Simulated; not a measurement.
# Sn started on a Mg site and Sn started on a Mg site, 4.21 Å apart at the start in rocksalt MgO, 64 atoms, charge 0

The calculation used the unnamed code, DFT, HSE06, PAW, plane waves.

Input file:

```yaml
crystal:
  lattice:
    - [8.428808, 0.000000, 0.000000]
    - [0.000000, 8.428808, 0.000000]
    - [0.000000, 0.000000, 8.428808]
  atoms:
    - { symbol: O, position: [0.246751, 0.998612, 0.998848] }
    - { symbol: O, position: [0.246006, 0.001883, 0.500005] }
    - { symbol: O, position: [0.246058, 0.499812, 0.001975] }
    - { symbol: O, position: [0.289727, 0.484758, 0.485271] }
    - { symbol: O, position: [0.746751, 0.998617, 0.998848] }
    - { symbol: O, position: [0.746006, 0.001889, 0.500009] }
    - { symbol: O, position: [0.746059, 0.499812, 0.001980] }
    - { symbol: O, position: [0.789734, 0.484867, 0.485347] }
    - { symbol: O, position: [0.997275, 0.246265, 0.000856] }
    - { symbol: O, position: [0.000645, 0.235412, 0.499398] }
    - { symbol: O, position: [0.996147, 0.752550, 0.000465] }
    - { symbol: O, position: [0.988200, 0.775166, 0.497047] }
    - { symbol: O, position: [0.497285, 0.246258, 0.000842] }
    - { symbol: O, position: [0.500640, 0.235345, 0.499399] }
    - { symbol: O, position: [0.496152, 0.752544, 0.000454] }
    - { symbol: O, position: [0.488215, 0.775104, 0.497065] }
    - { symbol: O, position: [0.997256, 0.000708, 0.246418] }
    - { symbol: O, position: [0.996158, 0.000314, 0.752786] }
    - { symbol: O, position: [0.000599, 0.499178, 0.235502] }
    - { symbol: O, position: [0.988401, 0.496841, 0.775103] }
    - { symbol: O, position: [0.497265, 0.000686, 0.246417] }
    - { symbol: O, position: [0.496162, 0.000299, 0.752784] }
    - { symbol: O, position: [0.500591, 0.499178, 0.235456] }
    - { symbol: O, position: [0.488401, 0.496849, 0.775077] }
    - { symbol: O, position: [0.248373, 0.247659, 0.247827] }
    - { symbol: O, position: [0.246205, 0.250020, 0.749938] }
    - { symbol: O, position: [0.246170, 0.749684, 0.250241] }
    - { symbol: O, position: [0.245101, 0.748246, 0.748445] }
    - { symbol: O, position: [0.748375, 0.247683, 0.247854] }
    - { symbol: O, position: [0.746210, 0.250023, 0.749927] }
    - { symbol: O, position: [0.746165, 0.749677, 0.250239] }
    - { symbol: O, position: [0.745094, 0.748238, 0.748443] }
    - { symbol: Mg, position: [0.996719, 0.999795, 0.999976] }
    - { symbol: Mg, position: [0.997423, 0.003759, 0.499650] }
    - { symbol: Mg, position: [0.997478, 0.499465, 0.003816] }
    - { symbol: Mg, position: [0.496721, 0.999788, 0.999972] }
    - { symbol: Mg, position: [0.497437, 0.003713, 0.499649] }
    - { symbol: Mg, position: [0.497487, 0.499455, 0.003790] }
    - { symbol: Mg, position: [0.247264, 0.248175, 0.000267] }
    - { symbol: Mg, position: [0.252614, 0.242578, 0.498459] }
    - { symbol: Mg, position: [0.246128, 0.750138, 0.000306] }
    - { symbol: Mg, position: [0.246614, 0.759175, 0.498626] }
    - { symbol: Mg, position: [0.747263, 0.248185, 0.000272] }
    - { symbol: Mg, position: [0.752621, 0.242603, 0.498463] }
    - { symbol: Mg, position: [0.746127, 0.750136, 0.000303] }
    - { symbol: Mg, position: [0.746624, 0.759141, 0.498627] }
    - { symbol: Mg, position: [0.247232, 0.000096, 0.248349] }
    - { symbol: Mg, position: [0.246116, 0.000133, 0.750379] }
    - { symbol: Mg, position: [0.252612, 0.498241, 0.242821] }
    - { symbol: Mg, position: [0.246732, 0.498398, 0.759204] }
    - { symbol: Mg, position: [0.747230, 0.000097, 0.248358] }
    - { symbol: Mg, position: [0.746120, 0.000136, 0.750377] }
    - { symbol: Mg, position: [0.752608, 0.498255, 0.242840] }
    - { symbol: Mg, position: [0.746744, 0.498397, 0.759179] }
    - { symbol: Mg, position: [0.998627, 0.246364, 0.246545] }
    - { symbol: Mg, position: [0.996666, 0.246689, 0.754886] }
    - { symbol: Mg, position: [0.996640, 0.754736, 0.246919] }
    - { symbol: Mg, position: [0.995276, 0.753415, 0.753522] }
    - { symbol: Mg, position: [0.498617, 0.246346, 0.246535] }
    - { symbol: Mg, position: [0.496662, 0.246666, 0.754875] }
    - { symbol: Mg, position: [0.496635, 0.754713, 0.246905] }
    - { symbol: Mg, position: [0.495266, 0.753406, 0.753521] }
    - { symbol: Sn, position: [0.022853, 0.506015, 0.506107] }
    - { symbol: Sn, position: [0.522820, 0.505940, 0.506085] }
  symmetry: { detect: false }
kpoints:
  mp_grid: { grid: [1, 1, 1], shift: [0.25, 0.25, 0.25] }
hamiltonian:
  xc: hse06
scf:
  occupations: { method: fermi_dirac, width: 0.01 }
output:
  forces: true
  eigenvalues: true
  populations: true
  eigenstates: { kpoints: [[0.25, 0.25, 0.25]], e_range: [-6.0, 6.0], localisation: true }
```

Started with:

```sh
dft run in.yaml --threads 8 --pin off --max-ram 13300MiB --runs-dir r --events-out ev --progress --plain
```

The program printed, less machine lines and repeats, with […] for rows cut from tables:

```
Pseudopotentials: kind: paw
Functional definition: HSE06
  parameter a = 0.25
  parameter omega = 0.11/bohr
  exchange = pbe_x - a*pbe_x_sr(omega) + a*exact_x_sr(omega)
  correlation = pbe_c
Crystal: 64 atoms, lattice volume = 598.823 Å³
Basis set: ecut = 420 eV, 11753 PW (Γ), exchange–correlation on 120×120×120 points (8 copies of the dense FFT grid, shifted against one another)
Bands: 324, of which v1, the nominal top of the filled ones, is band 260 counted from 1 (259 counted from 0)
Symmetry: 1 space group operations
k-points: 1
Non-local potential: O, projectors of the file, l = 0: 2, l = 1: 2, l = 2: 1
Non-local potential: Mg, projectors of the file, l = 0: 3, l = 1: 2, l = 2: 1
Non-local potential: Sn, projectors of the file, l = 0: 2, l = 1: 2, l = 2: 2, l = 3: 2
PAW form: soft (Blöchl's): semilocal exchange-correlation on the pseudo side does not see the compensation charge
PAW frozen core: O, regenerated for the run's functional, and the local potential with it (the file was generated under x = pbe(κ = 0.804, μ = 0.2195149727645171), c = pbe(β = 0.06672455060314922))
PAW frozen core: Mg, regenerated for the run's functional, and the local potential with it (the file was generated under x = pbe(κ = 0.804, μ = 0.2195149727645171), c = pbe(β = 0.06672455060314922))
PAW frozen core: Sn, regenerated for the run's functional, and the local potential with it (the file was generated under x = pbe(κ = 0.804, μ = 0.2195149727645171), c = pbe(β = 0.06672455060314922))
PAW one-centre angular grid: O, 110 points (default); XC on 96 Gauss nodes
PAW one-centre angular grid: Mg, 110 points (default); XC on 96 Gauss nodes
PAW one-centre angular grid: Sn, 590 points (default); XC on 64 Gauss nodes
Initial density: superposition of atomic densities (neutral atoms: chi_scale 0, normalization atom), corrected by the library's trained network
Initial wavefunctions: pseudopotential atomic-orbital guess
Functional: x = pbe(κ = 0.804, μ = 0.2195149727645171), c = pbe(β = 0.06672455060314922), warm-up for x = pbe(κ = 0.804, μ = 0.2195149727645171) + 0.25 (exact − pbe) at short range (hse, ω = 0.20786987370883472 Å⁻¹), c = pbe(β = 0.06672455060314922); HSE06 as pw.x's `hse` composes it (authors' and Libxc's form: `xc: wpbeh`)
SCF iter   1: F=—  HF=-87998.613542 eV  |F-HF|=—  |Δ(HF+E_count)|=         —  Δρ=6.43e-3  dr2=2.96e-1  ethr=1.77e-3  ⟨swp⟩=15.0  Hψ=1514  notcnv=0
preconditioner: auto → none  [insulator: Δε(μ)=2.449 eV  Ē_g=16.659 eV  σ=0.010 eV  W_gap=1.00  n_scr=178 (ndim 8)  ℏωp=25.4 eV  f_vac=0.000  D(μ)=0.00/eV (n_scr^D=0)]
SCF iter   2: F=—  HF=-87998.548242 eV  |F-HF|=—  |Δ(HF+E_count)|=   6.53e-2  Δρ=3.13e-3  dr2=6.70e-2  ethr=5.69e-5  ⟨swp⟩=17.0  Hψ=857  notcnv=0  defer=3
SCF iter   3: F=—  HF=-87998.533388 eV  |F-HF|=—  |Δ(HF+E_count)|=   1.49e-2  Δρ=9.58e-4  dr2=1.14e-2  ethr=1.29e-5  ⟨swp⟩=20.0  Hψ=901  notcnv=1  defer=2
iter 4 solved again at ethr=8.74e-8 eV; its pass at ethr=2.19e-6 eV (dr2=4.55e-4 eV) is discarded
SCF iter   4: F=-87998.529796 eV  HF=-87998.530085 eV  |F-HF|=2.89e-4  |Δ(HF+E_count)|=   3.30e-3  Δρ=2.47e-4  dr2=4.53e-4  ethr=8.74e-8  ⟨swp⟩=4.0  Hψ=1509  notcnv=0  defer=4
SCF 1 stopped early in 4 iterations: F = -87998.529796 eV  dr2 = 4.53e-4
  greatest PAW one-centre occupation: 1.000 electrons in one spin orbital (limit 2), on the Mg atom at site 36 (counted from 0), in its partial waves of l = 0
Initial density: handed on by an earlier stage of this run
Initial wavefunctions: those handed on with the density
Functional: x = pbe(κ = 0.804, μ = 0.2195149727645171) + 0.25 (exact − pbe) at short range (hse, ω = 0.20786987370883472 Å⁻¹), c = pbe(β = 0.06672455060314922); HSE06 as pw.x's `hse` composes it (authors' and Libxc's form: `xc: wpbeh`)
Exchange kernel: α = 0.2500, screened, ω = 0.2079 Å⁻¹, Wigner–Seitz truncation, v(0) = 811.1727 eV·Å³, q-mesh 1×1×1, nearest image of the exchange supercell L = 8.43 Å, pair-density grid 45×45×45, without the augmentation charges, whose exchange is taken in its separable form (sized by the pseudopotential files, 60×60×60 at the most), smooth part of the exchange summed in real space on grids 42×48
Frozen-core exchange: fock
SCF iter   1: F=—  HF=-88012.637938 eV  |F-HF|=—  |Δ(HF+E_count)|=         —  Δρ=7.99e-3  dr2=2.14e-1  ethr=8.72e-7  ⟨swp⟩=8.0  Hψ=1501  notcnv=0
preconditioner: auto → none  [insulator: Δε(μ)=3.138 eV  Ē_g=19.082 eV  σ=0.010 eV  W_gap=1.00  n_scr=178 (ndim 8)  ℏωp=25.4 eV  f_vac=0.000  D(μ)=0.00/eV (n_scr^D=0)]
SCF iter   2: F=—  HF=-88012.556569 eV  |F-HF|=—  |Δ(HF+E_count)|=   8.14e-2  Δρ=4.00e-3  dr2=4.26e-2  ethr=8.72e-7  ⟨swp⟩=4.0  Hψ=1069  notcnv=0
SCF iter   3: F=—  HF=-88012.668411 eV  |F-HF|=—  |Δ(HF+E_count)|=   1.12e-1  Δρ=1.75e-3  dr2=2.05e-2  ethr=8.72e-7  ⟨swp⟩=7.0  Hψ=1094  notcnv=0
SCF iter   4: F=—  HF=-88012.662986 eV  |F-HF|=—  |Δ(HF+E_count)|=   5.42e-3  Δρ=5.97e-4  dr2=2.61e-3  ethr=8.72e-7  ⟨swp⟩=4.0  Hψ=926  notcnv=0
SCF iter   5: F=—  HF=-88012.662414 eV  |F-HF|=—  |Δ(HF+E_count)|=   5.73e-4  Δρ=1.46e-4  dr2=2.73e-4  ethr=4.04e-7  ⟨swp⟩=4.0  Hψ=768  notcnv=0
SCF iter   6: F=—  HF=-88012.663517 eV  |F-HF|=—  |Δ(HF+E_count)|=   1.10e-3  Δρ=1.78e-4  dr2=2.02e-4  ethr=1.96e-8  ⟨swp⟩=8.0  Hψ=918  notcnv=0
SCF iter   7: F=-88012.663357 eV  HF=-88012.663469 eV  |F-HF|=1.12e-4  |Δ(HF+E_count)|=   4.76e-5  Δρ=3.40e-5  dr2=1.35e-5  ethr=1.96e-8  ⟨swp⟩=3.0  Hψ=701  notcnv=0
SCF 2 stopped early in 7 iterations: F = -88012.663357 eV  dr2 = 1.35e-5
  Residual-converged pass: ⟨swp⟩=4.0  Hψ=952  notcnv=0  max |occ|·‖R‖ = 5.2e-6 eV (tolerance 6.7e-6 eV)  dr2=1.34e-5  dr2_onsite=7.24e-7  max |Δocc| = 0.0e0
  greatest PAW one-centre occupation: 1.000 electrons in one spin orbital (limit 2), on the Mg atom at site 33 (counted from 0), in its partial waves of l = 0
hybrid outer 1: dexx = +1.211e-1 eV, tail = 6.13e-4 eV
SCF iter   1: F=—  HF=-88012.661287 eV  |F-HF|=—  |Δ(HF+E_count)|=         —  Δρ=5.32e-5  dr2=1.12e-5  ethr=5.89e-7  ⟨swp⟩=10.0  Hψ=780  notcnv=0
preconditioner: auto → none  [insulator: Δε(μ)=3.198 eV  Ē_g=19.079 eV  σ=0.010 eV  W_gap=1.00  n_scr=178 (ndim 8)  ℏωp=25.4 eV  f_vac=0.000  D(μ)=0.00/eV (n_scr^D=0)]
SCF iter   2: F=—  HF=-88012.661290 eV  |F-HF|=—  |Δ(HF+E_count)|=   3.60e-6  Δρ=2.09e-5  dr2=1.29e-6  ethr=2.03e-9  ⟨swp⟩=4.0  Hψ=1029  notcnv=0
SCF iter   3: F=—  HF=-88012.661293 eV  |F-HF|=—  |Δ(HF+E_count)|=   2.89e-6  Δρ=1.00e-5  dr2=4.38e-7  ethr=1.62e-10  ⟨swp⟩=7.0  Hψ=989  notcnv=0
SCF iter   4: F=—  HF=-88012.661293 eV  |F-HF|=—  |Δ(HF+E_count)|=   6.53e-9  Δρ=3.94e-6  dr2=7.89e-8  ethr=7.35e-11  ⟨swp⟩=4.0  Hψ=685  notcnv=0
SCF iter   5: F=-88012.661293 eV  HF=-88012.661293 eV  |F-HF|=2.98e-8  |Δ(HF+E_count)|=   4.66e-8  Δρ=2.83e-6  dr2=3.37e-8  ethr=1.30e-11  ⟨swp⟩=8.0  Hψ=844  notcnv=0  defer=13
SCF 3 converged in 5 iterations: F = -88012.661293 eV  dr2 = 3.37e-8
  Residual-converged pass: ⟨swp⟩=3.0  Hψ=625  notcnv=0  max |occ|·‖R‖ = 2.2e-6 eV (tolerance 2.5e-6 eV)  dr2=3.38e-8  dr2_onsite=4.39e-9  max |Δocc| = 0.0e0
hybrid outer 2: dexx = +2.923e-6 eV, tail = 1.67e-7 eV, Δε = 4.60e-3 eV (about 1.44e-4 eV left of the loop's levels), ΔF = 4.79e-3 eV/Å (tail 7.95e-4)
NSCF: frozen V_eff on 1 k-points
hybrid SCF converged: 2 outer / 12 inner (+4 warm-up), last move |dexx| = 2.92e-6 eV, tail = 1.67e-7 eV
Stability not checked: this state was not tested for a lower state beside it, because the functional holds exact exchange (a hybrid, or Hartree-Fock), whose exchange loop this test does not read (fock_operator; see scf.lower_state_search)
Free energy (F): -88012.661293 eV
Harris-Foulkes:  -88012.661293 eV  (|F-HF|=2.98e-8)
Internal energy: -88012.661293 eV  (E = F + TS)
E sigma→0 (E₀):  -88012.661293 eV
Fermi energy:    13.518263 eV
--- Per-component energies (eV) ---
  E_band       = -10097.079795
  E_kinetic    = 8473.223504
  E_local      = -49337.581994  (includes V_loc(G=0)·N_el)
  E_nonlocal   = 4263.823783
  E_hartree    = 17567.577592
  E_xc         = -3278.550178
  E_vxc        = -3553.355250  (∫ρ·V_xc dr)
  E_exx        = -2259.635252  (= α·E_x^exact, valence–valence)
  E_paw        = -20647.485176  (= ΣΔE_a)
  E_vpaw       = -559.174815  (= ΣTr[D̂ρ^β])
  E_aug_tail   = 0.079644  (compensation charges beyond the density's cutoff)
  E_ewald      = -42792.731424
  E_core_change = -1.381803  (= ΣΔE_core)
  E_smearing   = -0.000000  (= −TS)
  E_closure    = 0.000012  (closes the sum)
  Σ components = -88012.661293   (vs F -88012.661293, Δ=1.46e-11)
--- Forces (eV/Å), atoms counted from 1 ---
  atom   1  O     -0.00084023     0.00227242    -0.00024229
  atom   2  O     -0.00934343     0.01534356     0.00116306
  atom   3  O     -0.00905399     0.00081084     0.01740070
  atom   4  O      0.49882652    -0.05031392    -0.04924469
  atom   5  O     -0.00069572     0.00232548     0.00009744
  atom   6  O     -0.00884932     0.01506426     0.00084148
  atom   7  O     -0.00844653     0.00072666     0.01698601
  atom   8  O      0.50255740    -0.04991863    -0.04921816
  atom   9  O      0.00069908    -0.02699649     0.00655383
  atom  10  O     -0.00833934     0.04829462    -0.01382401
  atom  11  O      0.00266125     0.02434571     0.00226555
  atom  12  O     -0.04921894     0.03167249    -0.01044792
  atom  13  O     -0.00001298    -0.02718902     0.00683202
  atom  14  O     -0.00909483     0.04893964    -0.01390971
  atom  15  O      0.00176576     0.02463290     0.00247763
  atom  16  O     -0.04985770     0.03271138    -0.01075032
  atom  17  O      0.00060594     0.00640558    -0.02398104
  atom  18  O      0.00177240     0.00202154     0.02073917
  atom  19  O     -0.01311495    -0.01537817     0.04630945
  atom  20  O     -0.05180674    -0.01332580     0.03839662
  atom  21  O     -0.00009522     0.00667359    -0.02421757
  atom  22  O      0.00094978     0.00212495     0.02091449
  atom  23  O     -0.01329333    -0.01558883     0.04725126
  atom  24  O     -0.05231857    -0.01331244     0.03821215
  atom  25  O     -0.00600915    -0.00810024    -0.00582443
  atom  26  O      0.00111852    -0.00555304     0.00504594
  atom  27  O      0.00119366     0.00938486    -0.00337825
  atom  28  O      0.00625509     0.00867417     0.00476284
  atom  29  O     -0.00621019    -0.00814452    -0.00617406
  atom  30  O      0.00085172    -0.00543321     0.00556900
  atom  31  O      0.00178513     0.00976429    -0.00339063
  atom  32  O      0.00716830     0.00876359     0.00461339
  atom  33  Mg    -0.00075176     0.00376766     0.00511172
  atom  34  Mg    -0.00432193    -0.02337671    -0.00461471
  atom  35  Mg    -0.00561619    -0.00452581    -0.02188417
  atom  36  Mg    -0.00012476     0.00327734     0.00492739
  atom  37  Mg    -0.00406363    -0.02242757    -0.00458134
  atom  38  Mg    -0.00539486    -0.00407139    -0.02120996
  atom  39  Mg    -0.00095142    -0.00156256     0.00488225
  atom  40  Mg     0.02611390    -0.03086709    -0.00784490
  atom  41  Mg    -0.00011656     0.00025660     0.00426957
  atom  42  Mg     0.01880074     0.06413539     0.00408016
  atom  43  Mg    -0.00053352    -0.00176685     0.00469115
  atom  44  Mg     0.02473994    -0.03071425    -0.00748915
  atom  45  Mg    -0.00038484     0.00027602     0.00427942
  atom  46  Mg     0.01852871     0.06558973     0.00406081
  atom  47  Mg     0.00030622     0.00413890    -0.00325197
  atom  48  Mg     0.00097955     0.00381949     0.00127803
  atom  49  Mg     0.02539497    -0.00718216    -0.03368094
  atom  50  Mg     0.01879551     0.00546946     0.06906408
  atom  51  Mg     0.00042804     0.00406747    -0.00329741
  atom  52  Mg     0.00058813     0.00345762     0.00104636
  atom  53  Mg     0.02457071    -0.00727064    -0.03369783
  atom  54  Mg     0.01890178     0.00563341     0.07014591
  atom  55  Mg    -0.00464583    -0.03203188    -0.03660887
  atom  56  Mg    -0.00441697    -0.02069276     0.04459409
  atom  57  Mg    -0.00526054     0.04012322    -0.02412883
  atom  58  Mg    -0.00065375     0.03098056     0.03380588
  atom  59  Mg    -0.00394725    -0.03138218    -0.03579461
  atom  60  Mg    -0.00367772    -0.02036233     0.04426246
  atom  61  Mg    -0.00437491     0.03995279    -0.02367901
  atom  62  Mg     0.00049445     0.03096207     0.03377619
  atom  63  Sn    -0.43109075    -0.06548090    -0.07229651
  atom  64  Sn    -0.43043831    -0.06461984    -0.07285671
  max |Σ_I F_I| component: 8.13e-4 eV/Å
--- Band table (eV) ---
  k-point 0: bands = ["-69.3231", "-69.3224", "-69.3221", "-69.3215", "-69.3008", "-69.3000", "-69.1844", "-69.1842", "-69.1839", "-69.1837", "-69.1692", "-69.1688", "-69.1668", "-69.1664", "-69.1468", "-69.1464", "-69.1183", "-69.1182", "-69.1159", "-69.1159", "-69.0980", "-69.0975", "-69.0953", "-69.0946", "-68.9137", "-68.9137", "-68.6114", "-68.6110", "-68.6107", "-68.6102", "-34.2536", "-34.2 …
--- Löwdin populations: 64 sites ---
  site symbol       q [e]
     0      O      7.4178
     1      O      7.4201
     2      O      7.4200
     3      O      7.1407
     4      O      7.4178
     5      O      7.4200
     6      O      7.4200
     7      O      7.1407
     8      O      7.4195
     9      O      7.3019
    10      O      7.4177
    11      O      7.3118
    12      O      7.4195
    13      O      7.3019
    14      O      7.4177
    15      O      7.3117
    16      O      7.4195
    17      O      7.4178
    18      O      7.3019
    19      O      7.3113
    20      O      7.4195
    21      O      7.4178
    22      O      7.3020
    23      O      7.3112
    24      O      7.4167
    25      O      7.4129
    26      O      7.4128
    27      O      7.4091
    28      O      7.4167
    29      O      7.4129
    30      O      7.4128
    31      O      7.4091
    32     Mg      8.4404
    33     Mg      8.4356
    34     Mg      8.4356
    35     Mg      8.4404
    36     Mg      8.4356
    37     Mg      8.4356
    38     Mg      8.4410
    39     Mg      8.4251
    40     Mg      8.4407
    41     Mg      8.4268
    42     Mg      8.4410
    43     Mg      8.4251
    44     Mg      8.4407
    45     Mg      8.4267
    46     Mg      8.4410
    47     Mg      8.4407
    48     Mg      8.4250
    49     Mg      8.4267
    50     Mg      8.4410
    51     Mg      8.4407
    52     Mg      8.4251
    53     Mg      8.4267
    54     Mg      8.4346
    55     Mg      8.4353
    56     Mg      8.4354
    57     Mg      8.4348
    58     Mg      8.4346
    59     Mg      8.4353
    60     Mg      8.4354
    61     Mg      8.4348
    62     Sn     13.3230
    63     Sn     13.3229
  spilling = 0.008488 (of n_electrons = 520.000000)
```

Absolute energies hang on the potentials; compare differences alone.

The atoms are those of an earlier PBEsol relaxation. One k point and one spin start were run, so the state needn't be the lowest, and an added charge can sit in a band of the host.

Time: 3.3 min of wall time on 8 threads of a Neoverse-V2 processor, on a host shared with other runs; peak host memory 3.8 GiB.
